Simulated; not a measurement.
Two states of Eu2TiO4

```yaml
crystal:
  lattice:
    - [0.00000, 3.88631, 0.00000]
    - [3.88631, 0.00000, 0.00000]
    - [1.94315, 1.94315, -6.20261]
  atoms:
    - { symbol: Eu, position: [0.35600, 0.35600, 0.28800] }
    - { symbol: Eu, position: [0.64400, 0.64400, 0.71200] }
    - { symbol: O, position: [0.50000, 0.00000, 0.00000] }
    - { symbol: O, position: [0.00000, 0.50000, 0.00000] }
    - { symbol: Ti, position: [0.00000, 0.00000, 0.00000] }
    - { symbol: O, position: [0.16600, 0.16600, 0.66800] }
    - { symbol: O, position: [0.83400, 0.83400, 0.33200] }
```

The numbers come from plane-wave PAW DFT: PBE, with on-site exact exchange 0.14 on Eu f, on-site exact exchange 0.14 on Ti d (all-electron-ortho-atomic projectors), 420 eV, 5×5×5 Γ-centred k points, fermi-dirac occupations (width 0.1 eV). Nothing was relaxed.

State A: Eu1 up, Eu2 down (collinear spin). State B: Eu1 up, Eu2 up (collinear spin).

Question: Which state is lower, and how do they differ?

Answer: State B is lower by 3.4 meV an atom at zero smearing; in free energy at this smearing B lies -2.9 meV an atom from A. So small a gap isn't resolved on this mesh where a state is a metal.

```csv
state,free energy (meV/atom),largest moment in a small sphere (μB),net moment (μB/cell),gap on mesh (eV),pressure (GPa),largest force (eV/Å)
A,2.9,6.48,0.00,0.09 (under the smearing),2.5,0.19
B,0.0,6.49,13.89,metal,2.5,0.19
```

Origin: a known structure type with other elements, at an estimated volume, so it need not be a known compound. Caveats: another magnetic order, which this cell may not hold, can open a gap; the k mesh is coarse if the cell is a metal.

Cost: of two timed runs behind this (inputs of 7 atoms), the shorter took 3.1 min of wall time and the longer 4.6 min, on one thread (processor not recorded). Launch command: `dft run input.yaml --threads 1 --pin off --max-ram 2560MiB --backend cpu --events-out ev --progress --plain --runs-dir out`. The program was a development build.
